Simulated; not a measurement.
In3H: from a trial structure to a relaxed crystal

All numbers below come from an electronic-structure code, DFT PBE, scalar-relativistic, plane waves, PAW. Cutoff 420 eV, Γ-centred k mesh, Gaussian smearing, no spin polarisation in the final step.

The start puts In3H on the A15 structure type (Pm-3n, No. 223), with H in place of Si, In in place of Cr, at a guessed volume.

```
In H
1.0
     5.46462    0.00000    0.00000
     0.00000    5.46462    0.00000
     0.00000    0.00000    5.46462
In H
6 2
Direct
  0.00000 0.50000 0.25000
  0.00000 0.50000 0.75000
  0.25000 0.00000 0.50000
  0.75000 0.00000 0.50000
  0.50000 0.75000 0.00000
  0.50000 0.25000 0.00000
  0.00000 0.00000 0.00000
  0.50000 0.50000 0.50000
```

Cell and atoms relax at zero pressure; the relaxation can't lower the symmetry of the start. After a coarse first stage the cell is made exact in the group found at 0.06 Å.

The zero of energy is the elements' standard structures at the same level (H₂ as a molecule); no fitted shifts are applied.

Q: Which crystal results?

A: It keeps Pm-3n (No. 223). The result has the A15 structure. Conventional cell: a = 5.769 Å. Around In lie 2 In at 2.88 Å, 4 H at 3.22 Å and 8 In at 3.53 Å; H has 12 In at 3.22 Å.

```
In H
1.0
     5.76877    0.00000    0.00000
     0.00000    5.76877    0.00000
     0.00000    0.00000    5.76877
In H
6 2
Direct
  0.00000 0.50000 0.25000
  0.00000 0.50000 0.75000
  0.25000 0.00000 0.50000
  0.75000 0.00000 0.50000
  0.50000 0.75000 0.00000
  0.50000 0.25000 0.00000
  0.00000 0.00000 0.00000
  0.50000 0.50000 0.50000
```

Q: What are its volume, energy, density and gap?

A: The volume per atom is 24.00 Å³ and the density is 5.98 g/cm³. The energy over the elements is 0.46 eV/atom. The gap on the 8×8×8 mesh is 0 eV (a metal).

The final run used a 8×8×8 mesh on its 8-atom cell and 0.10 eV smearing. For metals, differences of a few meV/atom aren't resolved. Symmetry constrained the relaxation, so the result can be a saddle point.

Time and hardware: 5 timed runs behind this took 4.1 to 62 s of wall time each (median 24 s), on one thread of Arm Neoverse V1 (where recorded). For example: PBE single point, 4.8 s; PBE cell relaxation (2 runs), 24 to 62 s each. Launch command of the longest: `dft run input.yaml --threads 1 --pin off --max-ram 2560MiB --backend cpu --events-out ev --progress --plain --runs-dir out`. Each time covers all that its run computed. Some hosts were shared, and the program was a development build.
